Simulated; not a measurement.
# Settings compared: CaCd₂As₂

Input:

```yaml
crystal:
  lattice:
    - [2.236725, 3.874119, 0.0]
    - [-2.236725, 3.874119, 0.0]
    - [0.0, 0.0, 7.31013]
  atoms:
    - { symbol: Cd, position: [0.3333, 0.3334, 0.6297] }
    - { symbol: Cd, position: [0.6667, 0.6666, 0.3703] }
    - { symbol: As, position: [0.3333, 0.3334, 0.2387] }
    - { symbol: As, position: [0.6667, 0.6666, 0.7613] }
    - { symbol: Ca, position: [0.0, 0.0, 0.0] }
  symmetry: { tolerance: 0.0003 }
kpoints:
  mp_grid: { grid: [5, 5, 3], shift: [0, 0, 0] }
magnetization:
  spin_polarized: false
scf:
  occupations: { method: fermi_dirac }
hamiltonian:
  pseudopotentials: { kind: paw }
  xc: pbe
basis:
  ecutwfc: 420
output:
  forces: true
  stress: true
  eigenvalues: true
```

Launch command:

```bash
dft run input.yaml --threads 1 --pin off --max-ram 2560MiB --backend cpu --events-out ev --progress --plain --runs-dir out
```

Origin of the cell: a known structure type with other elements, at an estimated volume, so it need not be a known compound.

The smearing width isn't typed, so it takes its default of 0.1 eV.

Output of this run (shortened):

```
SCF iter   1: F=—  HF=-28040.995052 eV  Δρ=1.90e-3  dr2=1.39e-2
SCF iter   2: F=—  HF=-28040.994526 eV  Δρ=1.17e-3  dr2=4.73e-3
SCF iter   3: F=—  HF=-28040.993860 eV  Δρ=3.82e-4  dr2=6.75e-4
SCF iter   4: F=—  HF=-28040.993833 eV  Δρ=2.20e-4  dr2=2.27e-4
SCF iter   5: F=—  HF=-28040.993830 eV  Δρ=8.79e-5  dr2=4.04e-5
SCF iter   6: F=—  HF=-28040.993817 eV  Δρ=4.92e-5  dr2=9.66e-6
SCF iter   7: F=—  HF=-28040.993819 eV  Δρ=2.34e-5  dr2=1.23e-6
SCF iter   8: F=—  HF=-28040.993820 eV  Δρ=1.27e-5  dr2=2.59e-7
SCF iter   9: F=-28040.993820 eV  HF=-28040.993820 eV  Δρ=4.04e-6  dr2=3.64e-8
SCF 1 converged in 9 iterations: F = -28040.993820 eV  dr2 = 3.64e-8
SCF converged after 9 iterations
Free energy (F): -28040.993820 eV
Harris-Foulkes:  -28040.993820 eV  (|F-HF|=2.13e-8)
Internal energy: -28040.987050 eV  (E = F + TS)
E sigma→0 (E₀):  -28040.990435 eV
Entropy (-TS):   -0.006771 eV (-1.354 meV/atom)
Fermi energy:    9.826972 eV
--- Per-component energies (eV) ---
  E_band       = -1557.587631
  E_kinetic    = 1492.410086
  E_local      = -12037.688188  (includes V_loc(G=0)·N_el)
  E_nonlocal   = -1211.853600
  E_hartree    = 5826.420033
  E_xc         = -649.514809
  E_vxc        = -773.529039  (∫ρ·V_xc dr)
  E_paw        = -12694.584676  (= ΣΔE_a)
  E_vpaw       = -679.775009  (= ΣTr[D̂ρ^β])
  E_aug_tail   = 0.000036  (compensation charges beyond the density's cutoff)
  E_ewald      = -8766.175932
  E_smearing   = -0.006771  (= −TS)
  Σ components = -28040.993820   (vs F -28040.993820, Δ=0.00e0)
--- Forces (eV/Å), atoms counted from 1 ---
  atom   1  Cd     0.000000     0.000000     0.114321
  atom   2  Cd     0.000000     0.000000    -0.114321
  atom   3  As    -0.000000     0.000000    -0.101128
  atom   4  As     0.000000    -0.000000     0.101128
  atom   5  Ca    -0.000000    -0.000000     0.000000
  max |Σ_I F_I| component: 1.39e-17 eV/Å
--- Stress (GPa, compression-positive) ---
       -0.955564       0.000000       0.000000
        0.000000      -0.955564      -0.000000
        0.000000      -0.000000      -0.911924
  P = ⅓ Tr σ = -0.9410 GPa (-9.410 kbar)
```

The same input was run again with these changes:

1. `scf.occupations.method` fermi_dirac → gaussian; `scf.occupations.width` default → 0.005; `scf.initial_density.chi_scale` default → 0.0; `scf.algorithm` default → direct_min
2. `basis.ecutwfc` 420 → "600 eV"; `scf.mixing.algorithm` default → msr1; `scf.mixing.beta` default → 0.5; `scf.mixing.ndim` default → 16
3. `scf.occupations.method` fermi_dirac → tetrahedron; `accuracy` default → low
4. `scf.initial_density.chi_scale` default → 0.3; `scf.occupations.width` default → 0.005

| run | end | SCF iterations | P (GPa) | max force component (eV/Å) | moment (μB) | ΔE(σ→0) (meV/atom) |
| --- | --- | --- | --- | --- | --- | --- |
| base | converged | 9 | -0.94 | 0.114 | – | 0 |
| 1 | converged | 8 | -0.99 | 0.116 | – | 0.04 |
| 2 | converged | 9 | -0.94 | 0.115 | – | -1.20 |
| 3 | converged | 7 | -0.99 | 0.116 | – | 0.04 |
| 4 | converged | 14 | -0.99 | 0.116 | – | 0.04 |

Energies are compared only where functional, datasets, charge and starting cell are the same.

Caveats of the base run: the k mesh is coarse if the cell is a metal.

Run 3: forces and stress under tetrahedra may miss the slope of the energy.

The base run ran for 4.8 s on 1 thread of Arm Neoverse V2, with other jobs on the host, peak memory 0.39 GiB, from the program's own first density.
